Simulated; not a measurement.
# A free layer of TiTe2

One table from this session's results is given with a row withheld; the runs are named, their logs left out.

Method: DFT PBE+D3(BJ), scalar-relativistic, plane waves, PAW.

## Starting point

Symmetry: P-3m1, No. 164, trigonal system. Conventional cell: a = 3.680 Å, b = 3.680 Å, c = 32.000 Å, α = 90.00°, β = 90.00°, γ = 120.00°. Around Ti (site symmetry -3m) lie 6 Te at 2.76 Å. Te (site symmetry 3m) has 3 Ti at 2.76 Å as nearest neighbours.

Structure file:

```cif
data_structure
_symmetry_space_group_name_H-M 'P 1'
_symmetry_Int_Tables_number 1
_cell_length_a 3.6798
_cell_length_b 3.6798
_cell_length_c 32.0000
_cell_angle_alpha 90.000
_cell_angle_beta 90.000
_cell_angle_gamma 120.000
_cell_volume 375.26
loop_
_atom_site_label
_atom_site_type_symbol
_atom_site_fract_x
_atom_site_fract_y
_atom_site_fract_z
_atom_site_occupancy
Ti1 Ti 0.00000 0.00000 0.50000 1
Te1 Te 0.33333 0.66667 0.55506 1
Te2 Te 0.66667 0.33333 0.44494 1
```

The sheet was relaxed beforehand at this level: -16462.7179 eV a cell, work function 4.72 eV.

Set-up of the first run:

Contents of input.yaml:

```yaml
crystal:
  lattice:
    - [3.753419488, 0.0, 0.0]
    - [-1.876709744, 3.2505566277, 0.0]
    - [0.0, 0.0, 32.0]
  atoms:
    - { symbol: Ti, position: [0.0, 0.0, 0.5] }
    - { symbol: Te, position: [0.3333333333, 0.6666666667, 0.5550640507] }
    - { symbol: Te, position: [0.6666666667, 0.3333333333, 0.4449359493] }
  periodic: [true, true, false]
basis:
  ecutwfc: 420
kpoints:
  mp_grid: { grid: [15, 15, 1] }
  band_path:
    path:
      - [0, 0, 0]
      - [0.5, 0, 0]
      - [0.333333333333, 0.333333333333, 0]
      - [0, 0, 0]
    npoints: 8
hamiltonian:
  xc: pbe
  dispersion: d3bj
scf:
  occupations: { method: gaussian, width: 0.1 }
output:
  forces: true
  stress: true
  eigenvalues: true
relax:
  adjacent_minimum: "off"
  f_tol: 0.01
  max_steps: 40
```

Among the steps run: +2 % Biaxial strain; -2 % Biaxial strain; +4 % Biaxial strain; Biaxial strain: -4 %; Biaxial strain: +7 %.

One table of the session follows, with a row left open; its other results are not shown here.

It belongs to the step «The sheet under biaxial strain». 

```
strain (%)  energy (meV/cell)  thickness (Å)
        -4               77.5          3.656
        -2               18.2          3.589
         0                0.0          3.524
        +2                  ?              ?
        +4               66.6          3.393
        +7              191.1          3.293
```

**Question.** Estimate the row for strain (%) = +2.

Worked estimate for «energy (meV/cell)». A straight line through the neighbours (0, 0.0) and (4, 66.6) gives 0.0 + (66.6 − 0.0) × (2 − 0) / (4 − 0) = 33.3; a parabola fitted to 4 rows on both sides gives 18.3.

As computed: energy (meV/cell): 17.3; thickness (Å): 3.459. In «energy (meV/cell)» the line misses by +16.0 and the parabola by +1.0.

Limits of these values: Warnings in the runs' records: stress scf threshold loose.

Cost: 8 of the runs behind this (inputs of 3 atoms) needed 42 to 73 s of wall time each (median 65 s), on one thread (processor not recorded). Of these: PBE+D3(BJ) relaxation (5 runs), 58 to 73 s each; PBE+D3(BJ) single point, 67 s; PBE+D3(BJ) cell relaxation, 72 s. This isn't a like-for-like benchmark. The program was a development build.
